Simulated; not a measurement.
# Structure search for AsSe4

The calculation used DFT PBE, scalar-relativistic, plane waves, PAW. Settings: cutoff 420 eV, Γ-centred meshes spaced at most about 0.3 Å⁻¹, and about 0.25 Å⁻¹ or finer for metals (2π included), Gaussian smearing. No spin polarisation.

Energies over the elements count from the elements' standard structures at the same level, with no fitted energy shifts.

These are static total energies at zero pressure. Only the structures computed here compete, so a lower one can exist. Weakly bound directions are ill-defined at this level, which has no dispersion term (I-43m, P-43m), and this can change margins and order among such cells. In I4/m, Cmmm, I-43m, P-43m, Im-3m an odd number of electrons in the primitive cell allows no gap without spin; a larger cell or a magnetic state could open one. The reference forms of As and Se are held partly by dispersion forces, which this level lacks.

Invented guesses were relaxed alike, and ends that match in structure were merged. ΔE counts from the first row. Coordination counts Se atoms around As (those within 1.25 times the shortest such distance or 1.15 times the sum of covalent radii, 1.27 where that leaves under three; the shortest distance is added where it exceeds 1.18 times the sum of covalent radii). The ends were matched against large subsets of the Crystallography Open Database and the Materials Project, so a missing match doesn't prove that a structure is unreported.

```csv
#,reached from,type and space group,atoms,Å³/atom,coordination,ΔE (meV/atom),gap on mesh (eV),in databases
1,ScAu4 type (I4/m),I4/m (No. 87),5,26.3,As 8 from 2.9 Å,0,0.00,no match
2,OsCl4 type (Cmmm),Cmmm (No. 65),5,22.8,As 6,90,0.00,no match
3,GeF4 type (I-43m),I-43m (No. 217),5,26.8,As 4,123,0.00,no match
4,SnI4 type (P-43m),P-43m (No. 215),5,24.2,As 4,147,0.00,no match
5,Hg4Pt type (Im-3m),Im-3m (No. 229),5,24.6,As 8,199,0.00,no match
```

The lowest: Space group I4/m (No. 87), tetragonal, a = 8.741 Å, c = 3.441 Å. Around As lie 8 Se at 2.88 Å; around Se lie 2 Se at 2.57 Å and 2 As at 2.88 Å. Its energy over the elements is +0.28 eV/atom. It can't be a ground state, since the elements alone are lower. An observed structure of this formula, if there is one, may be missing.

```xyz
5
Lattice="-4.3706 4.3706 1.7203 4.3706 -4.3706 1.7203 4.3706 4.3706 -1.7203" Properties=species:S:1:pos:R:3 pbc="T T T"
As    0.0000    0.0000    0.0000
Se    5.6327    2.4351    0.0000
Se   -1.2621    1.9355    1.7203
Se    2.4351    3.1085    0.0000
Se    1.9355    1.2621    1.7203
```

The second: Space group Cmmm (No. 65), orthorhombic, a = 7.199 Å, b = 8.146 Å, c = 3.890 Å. As has 6 Se at 2.66–2.68 Å; Se on a site of symmetry 2mm has 2 As at 2.68 Å and 4 Se at 2.98 Å; Se on a site of symmetry m2m has 1 As at 2.66 Å and 5 Se at 2.83–2.98 Å. Counting Se atoms around As, the first has As 8 from 2.9 Å and the second has As 6. The first holds Se–Se chains (shortest 2.57 Å); in the second the shortest Se–Se distance is 2.83 Å, near bonding range too. Cells relaxed within their symmetry can be saddle points.

```
CELL_PARAMETERS angstrom
3.59948 -4.07279 0.00000
3.59948 4.07279 0.00000
0.00000 0.00000 3.89044
ATOMIC_POSITIONS crystal
As 0.00000 0.00000 0.00000
Se 0.74378 0.74378 0.50000
Se 0.25622 0.25622 0.50000
Se 0.67357 0.32643 0.00000
Se 0.32643 0.67357 0.00000
```

Some structure types and database cells were kept out of the candidates from the start, so a known form may be missing.
